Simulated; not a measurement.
# Na2Te: the band gap up the ladder of functionals

The task here is to estimate one member of a computed series from the others.

Code: an electronic-structure code. PAW datasets, plane waves. Calculated at 0 K for a non-magnetic cell.

### Starting point

The cell was relaxed beforehand with r2SCAN.

Space group Fm-3m (No. 225), cubic; conventional cell a = 7.278 Å, 32.13 Å³ an atom. Near Te stand 8 Na at 3.15 Å; near Na stand 4 Te at 3.15 Å.

Coordinates:

Space group Fm-3m (No. 225). a = 7.278 Å, b = 7.278 Å, c = 7.278 Å, α = 90.00°, β = 90.00°, γ = 90.00°
```tsv
atom	site	symmetry	x	y	z
Te	4a	m-3m	0.0000	0.0000	0.0000
Na	8c	-43m	0.2500	0.7500	0.7500
```

Set-up of the first run:

Input file input.yaml:

```yaml
crystal:
  lattice:
    - [0.0, 3.6390807141, 3.6390807141]
    - [3.6390807141, 0.0, 3.6390807141]
    - [3.6390807141, 3.6390807141, 0.0]
  atoms:
    - { symbol: Te, position: [0.0, 0.0, 0.0] }
    - { symbol: Na, position: [0.25, 0.25, 0.25] }
    - { symbol: Na, position: [0.75, 0.75, 0.75] }
kpoints:
  mp_grid: { grid: [6, 6, 6] }
  band_path:
    path:
      - [[0.0, 0.0, 0.0], [0.5, -4.900633845836e-35, 0.5], [0.625, 0.25, 0.625]]
      - [[0.375, 0.375, 0.75], [0.0, 0.0, 0.0], [0.5, 0.5, 0.5], [0.5, 0.25, 0.75], [0.5, -4.900633845836e-35, 0.5]]
    npoints: 10
hamiltonian:
  xc: pbe
scf:
  occupations: { method: fermi_dirac, width: 0.02 }
  n_extra_bands: 4
output:
  forces: true
  stress: true
  eigenvalues: true
```

On the command line:

```bash
> dft run input.yaml --threads 2 --pin off --max-ram 2211MiB --backend cpu --events-out ev --progress --plain --runs-dir out
```

Among the steps run: PBE band path; r2SCAN; Single point with HSE06; Single point with PBE+SOC; Single point with PBE0; Single point with LDA; One-shot GW from PBE; G0W0 on PBE; DDH-PBE0 at the same geometry; HSE06+SOC at the same geometry; LC-ωPBE at the same geometry; Hartree-Fock.

One table of the session follows, with a row left open; its other results are not shown here.

| level | gap (eV) |
| --- | --- |
| PBE | 2.09 |
| r2SCAN | 2.67 |
| HSE06 | 2.89 |
| PBE+SOC | 1.85 |
| PBE0 | 3.53 |
| LDA | 1.87 |
| G0W0@PBE (287 empty bands) | ? |
| G0W0@PBE (714 empty bands) | 3.47 |
| DDH-PBE0 | 3.42 |
| HSE06+SOC | 2.62 |
| LC-ωPBE | 7.30 |
| Hartree-Fock | 8.29 |

Q: Estimate the row for G0W0@PBE (287 empty bands) from the others.

The run gave: gap (eV): 3.41. In the column «gap (eV)» it lies between HSE06 (2.89) and DDH-PBE0 (3.42).

Meshes: PBE 6×6×6, r2SCAN 6×6×6, HSE06 4×4×4, PBE+SOC 6×6×6, PBE0 4×4×4, LDA 6×6×6, DDH-PBE0 4×4×4, HSE06+SOC 4×4×4, LC-ωPBE 4×4×4, Hartree-Fock 4×4×4.

In words: PBE+SOC gives the least gap, 1.85 eV, and Hartree-Fock the largest, 8.29 eV. Against G0W0@PBE, PBE is short by 1.38 eV, at 60 % of it, and r2SCAN 77 %. PBE0 lies 0.64 eV above HSE06, which differs from it by screening the long-range exchange. Hartree-Fock lies above G0W0@PBE by 4.8 eV. G0W0 here is at a finite number of bands, screening cutoff and k mesh, not at the basis limit.

Caveats from the session: Warnings in the runs' records: stress scf threshold loose, stress exchange threshold loose.

Timing: 12 timed runs behind this (inputs of 3 atoms) took 1.8 s to 12 min of wall time each (median 54 s), on 2 threads of Arm Neoverse V1. For example: LDA single point, 1.8 s; PBE band structure, 2.8 s; r2SCAN single point, 4.3 s; LC-wPBE single point, 25 s; HSE06 single point, 54 s; PBE0 single point, 55 s. Each time covers all that its run computed. The hosts were shared with other jobs. The program was a development build.
